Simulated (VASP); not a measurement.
**A VASP 6.6.1 single-point calculation on InSb**

INCAR

```
LREAL = .FALSE.
NBANDS = 16
NELM = 72
PREC = Accurate
LASPH = .TRUE.
NSW = 0
EDIFF = 1E-7
ENCUT = 520
ISIF = 2
LCHARG = .FALSE.
SIGMA = 0.02
IBRION = -1
ISMEAR = -1
GGA = PE
LWAVE = .FALSE.
```

KPOINTS

```
KPOINTS created by Atomic Simulation Environment
0
Gamma
5 5 5
0 0 0
```

POSCAR

```
In Sb
 1.0000000000000000
    -0.0874536802000000    3.1920593279000000    3.1920593279000000
     3.1920593279000000   -0.0874536802000000    3.1920593279000000
     3.1920593279000000    3.1920593279000000   -0.0874536802000000
 In  Sb
   1   1
Cartesian
 -0.0161570735477885 -0.0161570735477885 -0.0161570735477885
  1.5903233174477889  1.5903233174477889  1.5903233174477887
```

The recommended PBE PAW datasets give the neutral cell 18 valence electrons.

Command

```
mpirun -np 1 vasp_std
```

Question: How does this run end, and what does it give?

Answer: It converged. Results: gap between bands v and c on the k mesh 0.30 eV; least direct gap on the k mesh 0.30 eV; pressure 3.5 GPa; largest force 0.04 eV/Å. Band v is the last that the valence electrons fill when counted band by band, and c is the next.

OSZICAR

```
N       E                     dE             d eps       ncg     rms          rms(c)
DAV:   1     0.112657268088E+03    0.11266E+03   -0.78978E+03   608   0.110E+03
DAV:   2     0.128770869483E+00   -0.11253E+03   -0.10881E+03   704   0.281E+02
DAV:   3    -0.674105884277E+01   -0.68698E+01   -0.68398E+01   744   0.719E+01
DAV:   4    -0.694286329508E+01   -0.20180E+00   -0.20174E+00   760   0.141E+01
DAV:   5    -0.695487623920E+01   -0.12013E-01   -0.12013E-01   904   0.277E+00    0.422E+00
DAV:   6    -0.684972129500E+01    0.10515E+00   -0.16106E-01   888   0.612E+00    0.245E+00
DAV:   7    -0.683459949014E+01    0.15122E-01   -0.74213E-02   808   0.249E+00    0.643E-01
DAV:   8    -0.683580093254E+01   -0.12014E-02   -0.82186E-03   768   0.103E+00    0.274E-01
DAV:   9    -0.683647511190E+01   -0.67418E-03   -0.92988E-04   736   0.243E-01    0.873E-02
DAV:  10    -0.683656146082E+01   -0.86349E-04   -0.70625E-05   720   0.672E-02    0.406E-02
DAV:  11    -0.683660956789E+01   -0.48107E-04   -0.81550E-05   696   0.642E-02    0.234E-02
DAV:  12    -0.683661087886E+01   -0.13110E-05   -0.15489E-06   704   0.102E-02    0.635E-03
DAV:  13    -0.683661127540E+01   -0.39654E-06   -0.15508E-06   720   0.800E-03    0.334E-03
DAV:  14    -0.683661108055E+01    0.19485E-06   -0.56575E-08   600   0.141E-03    0.798E-04
DAV:  15    -0.683661112193E+01   -0.41383E-07   -0.16652E-08   496   0.101E-03
   1 F= -.68366111E+01 E0= -.68366087E+01  d E =-.477046E-05
```

Standard output (part)

```
POSCAR found type information on POSCAR InSb
 POSCAR found :  2 types and       2 ions
 LDA part: xc-table for (Slater+PW92), standard interpolation
 POSCAR, INCAR and KPOINTS ok, starting setup
 WAVECAR not read
 entering main loop
```

These settings aren't sound, so the numbers aren't properties of the crystal.

On sound settings PBE gives a gap of 0.29 eV on its mesh and a pressure of 3.4 GPa for the intended cell.

Time and hardware: the VASP run behind this (2 atoms in its input) took 28 s of wall time on one MPI rank of Intel Xeon Platinum 8488C. The host was shared, so the time is rough.
